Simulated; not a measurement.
## Calculated ¹⁷O NMR of the central transition for BeH2O2

Cell: a COD entry, ions relaxed with PBE at fixed cell.

Space group P2_12_12_1 (No. 19); a = 4.5356, b = 4.6317, c = 7.0379 Å.

| site | Wyckoff | site symmetry | x | y | z |
| --- | --- | --- | --- | --- | --- |
| Be | 4a | 1 | 0.0427 | 0.6923 | 0.6260 |
| H5 | 4a | 1 | 0.2762 | 0.0894 | 0.5787 |
| H9 | 4a | 1 | 0.3526 | 0.4108 | 0.7848 |
| O13 | 4a | 1 | 0.1713 | 0.1146 | 0.0566 |
| O17 | 4a | 1 | 0.1557 | 0.3938 | 0.7257 |

One atom of each set is listed.

Computed with an electronic-structure code: DFT, PBEsol, plane waves and PAW, scalar-relativistic, 420 eV cutoff, Γ-centred 5×5×3 k-points, Fermi–Dirac smearing 0.02 eV.

¹⁷O has I = 5/2 and Q = -25.58 mb (Pyykkö 2018); at 23.5 T its Larmor frequency is ν₀ = 135.7 MHz. Only the quadrupole interaction is simulated: positions count from each site's isotropic chemical shift, and J coupling is left out, as are shift anisotropy and dipolar coupling, which fast spinning averages.

(1) Give C_Q, η, the quadrupolar product P_Q = |C_Q|(1 + η²/3)^½, the second-order isotropic shift and the breadth of the pattern (fast magic-angle spinning) for each O site.

Answers

(1) 

```csv
site,first shell,C_Q (MHz),η,P_Q (MHz),δ_QIS (ppm),breadth (kHz)
O13,"1 H at 0.99 Å, 2 Be at 1.65 Å; also 1 H at 1.83 Å",-5.89,0.54,6.16,-12.4,3.89
O17,"1 H at 0.99 Å, 2 Be at 1.63–1.66 Å; also 1 H at 1.83 Å",-5.82,0.51,6.06,-12.0,3.77
```

δ_QIS = −(ν_Q²/30ν₀²)[I(I+1) − 3/4](1 + η²/3) × 10⁶ ppm with ν_Q = 3|C_Q|/[2I(2I−1)]; it falls as 1/B₀² in ppm, and the breadth as 1/B₀ in kHz.

At O13 and O17 V_zz points along its shortest bond, to H (within 4°) in each case.

The run behind this (20 atoms in its input) took 9.1 s (wall time) on one thread of Intel Xeon 6975P-C (Granite Rapids). Command: `dft run input.yaml --threads 1 --pin off --max-ram 2560MiB --backend cpu --events-out ev --progress --plain --runs-dir out`. The host was shared, so the time is rough. The program was a development build.
